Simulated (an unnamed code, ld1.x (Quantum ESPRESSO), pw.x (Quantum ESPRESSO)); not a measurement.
copper: does the PAW potential hold in the solid?

```
Element                 : copper
Generator               : ld1.x (Quantum ESPRESSO) 7.5
Type                    : PAW
Functional              : PBEsol
Relativity              : scalar-relativistic
Frozen core             : [Ne]
Valence charge          : 19
Reference configuration : 3s2 3p6 3d10 4s1 4p0
Partial waves           : 3s (bound): rcut 1.40, rcutus 1.55 bohr; 4s (bound): rcut 1.40, rcutus 1.55 bohr; 3p (bound): rcut 1.05, rcutus 1.20 bohr; 4p (bound, empty): rcut 1.05, rcutus 1.20 bohr; 3d (bound): rcut 1.35, rcutus 1.65 bohr; 3d channel at 1.3 Ry: rcut 1.35, rcutus 1.65 bohr
Local potential         : all-electron potential smoothed inside 1.45 bohr (lloc = -2)
Core correction         : a·sin(br)/r model core inside 0.60 bohr
Augmentation charge     : BESSEL, radius 1.20 bohr
```

Crystal test: diamond Cu in pw.x 7.5, no spin, 9³ k-points, Fermi–Dirac smearing 0.01 Ry, cutoffs 135/900 Ry. The lattice is a test structure that the element need not adopt, and mesh and smearing are coarse.

pw.x input:

```
&control
  calculation='scf', prefix='x', pseudo_dir='./', outdir='./tmp', tstress=.true., disk_io='none'
/
&system
  ibrav=0, nat=2, ntyp=1, ecutwfc=135, ecutrho=900, nbnd=29,
  occupations='smearing', smearing='fd', degauss=0.01
/
&electrons
  conv_thr=1e-09, mixing_beta=0.4, electron_maxstep=70
/
ATOMIC_SPECIES
Cu 1.0 Cu.UPF
CELL_PARAMETERS angstrom
  0.00000000 2.61422187 2.61422187
  2.61422187 0.00000000 2.61422187
  2.61422187 2.61422187 0.00000000
ATOMIC_POSITIONS crystal
Cu 0.0000 0.0000 0.0000
Cu 0.2500 0.2500 0.2500
K_POINTS automatic
9 9 9 0 0 0
```

```bash
pw.x < Cu.scf.in > Cu.scf.out
```

Task: How does the run end?

Result: It converges; the pressure is -2.39 GPa against 0.17 GPa from all-electron LAPW. This is a poor potential for the solid. Atomic configuration tests: test run stopped at test 5 of 7 (negative rho), 4 before it not solved. The log shows:

```
     Exchange-correlation= SLA  PW   PSX  PSC
     number of k points=    35  Fermi-Dirac smearing, width (Ry)=  0.0100
     iteration #  1     ecut=   135.00 Ry     beta= 0.40
     total energy              =    -967.95689497 Ry
     estimated scf accuracy    <       0.57853669 Ry
     iteration #  2     ecut=   135.00 Ry     beta= 0.40
     total energy              =    -968.19036046 Ry
     estimated scf accuracy    <       0.36685115 Ry
     iteration #  3     ecut=   135.00 Ry     beta= 0.40
     total energy              =    -968.22960412 Ry
     estimated scf accuracy    <       0.00992841 Ry
     iteration #  4     ecut=   135.00 Ry     beta= 0.40
     total energy              =    -968.26513906 Ry
     estimated scf accuracy    <       0.10447686 Ry
     [... 19 iterations left out ...]
     iteration # 24     ecut=   135.00 Ry     beta= 0.40
     total energy              =    -968.24905627 Ry
     estimated scf accuracy    <       0.00000008 Ry
     iteration # 25     ecut=   135.00 Ry     beta= 0.40
     total energy              =    -968.24905632 Ry
     estimated scf accuracy    <       0.00000004 Ry
     iteration # 26     ecut=   135.00 Ry     beta= 0.40
     total energy              =    -968.24905633 Ry
     estimated scf accuracy    <          1.9E-09 Ry
     iteration # 27     ecut=   135.00 Ry     beta= 0.40
     the Fermi energy is     8.8465 ev
!    total energy              =    -968.24905633 Ry
     estimated scf accuracy    <          8.7E-11 Ry
     smearing contrib. (-TS)   =      -0.00331798 Ry
     The total energy is F=E-TS. E is the sum of the following terms:
     one-electron contribution =    -655.09578133 Ry
     hartree contribution      =     345.29765376 Ry
     xc contribution           =     -76.25395827 Ry
     ewald contribution        =    -393.63760891 Ry
     one-center paw contrib.   =    -188.55604361 Ry
     convergence has been achieved in  27 iterations
          total   stress  (Ry/bohr**3)                   (kbar)     P=      -23.90
     Message from routine punch:
     Nothing written, as per user request (disk_io='none')
```

One of the runs behind this took 2.9 s of wall time on one thread of Arm Neoverse V1. The host was shared with other jobs, which can slow a run.
